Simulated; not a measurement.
Level of theory: DFT PBE, scalar-relativistic, plane waves, PAW. Each cell gets a short relaxation within its symmetry: 420 eV, a coarse mesh through Γ, smearing of 0.2 eV, at most 16 steps to 0.08 eV/Å and 0.8 GPa. No spin polarisation. Energies are free energies per atom, good to about 0.1 eV/atom between metallic cells, end volumes are rough, and groups of ends are read at 0.1 Å.

Two trial cells of Sn₂GeTe₄, not yet relaxed:

A.

```xyz
7
Lattice="-2.9750 2.9750 5.7500 2.9750 -2.9750 5.7500 2.9750 2.9750 -5.7500" Properties=species:S:1:pos:R:3 pbc="T T T"
Sn    2.9750    0.0000    2.8750
Sn    0.0000    2.9750    2.8750
Ge    0.0000    0.0000    0.0000
Te    1.4280    1.4280    4.1975
Te    1.5470    1.5470   -1.5525
Te    1.4280   -1.4280    7.3025
Te   -1.4280    1.4280    7.3025
```

B.

```xyz
7
Lattice="-3.1141 3.1141 5.7031 3.1141 -3.1141 5.7031 3.1141 3.1141 -5.7031" Properties=species:S:1:pos:R:3 pbc="T T T"
Sn    3.1141    0.0000    2.8515
Sn    0.0000    3.1141    2.8515
Ge    0.0000    0.0000    5.7031
Te    1.5097    1.5097    1.4049
Te   -1.6044    1.6044    4.2982
Te    1.6044   -1.6044    4.2982
Te    1.6044    1.6044    7.1080
```

Question: Does the order of the two change on relaxation?

Answer: As given, B is lower by 0.59 eV/atom. Relaxed, both reach the same group and a like arrangement, but the cells still differ (a = 6.475 Å, c = 12.603 Å against a = 6.574 Å, c = 11.978 Å), so at the screen's loose tolerances they are two strained forms of one type, 0.00 eV/atom apart, too close to order. A goes from I-42m at 29.1 Å³/atom to I-42m at 37.7 Å³/atom and gains 1.06 eV/atom. B goes from I-42m at 31.6 Å³/atom to I-42m at 37.0 Å³/atom and gains 0.48 eV/atom. The closest pair in A goes from Sn–Te at 2.49 Å to Ge–Te at 2.92 Å. The closest pair in B goes from Sn–Te at 2.64 Å to Ge–Te at 2.94 Å. At the end, in A: Sn is surrounded by 4 Te at 2.99 Å; around Ge lie 4 Te at 2.92 Å; Te is surrounded by 1 Ge at 2.92 Å and 2 Sn at 2.99 Å. The lowest end among all the guesses of this search lies 0.17 eV/atom under the better of the two.

These runs have no spin–orbit coupling, which can matter for Te.

Of two of the runs behind this (PBE cell relaxation; inputs of 7 atoms), the shorter took 2.4 min of wall time and the longer 2.6 min, on one thread of Intel Xeon at 2.7 GHz. Launch command: `dft run input.yaml --threads 1 --pin off --max-ram 2560MiB --backend cpu --events-out ev --progress --plain --runs-dir out`. The hosts were shared, so the times are rough. The program was a development build.
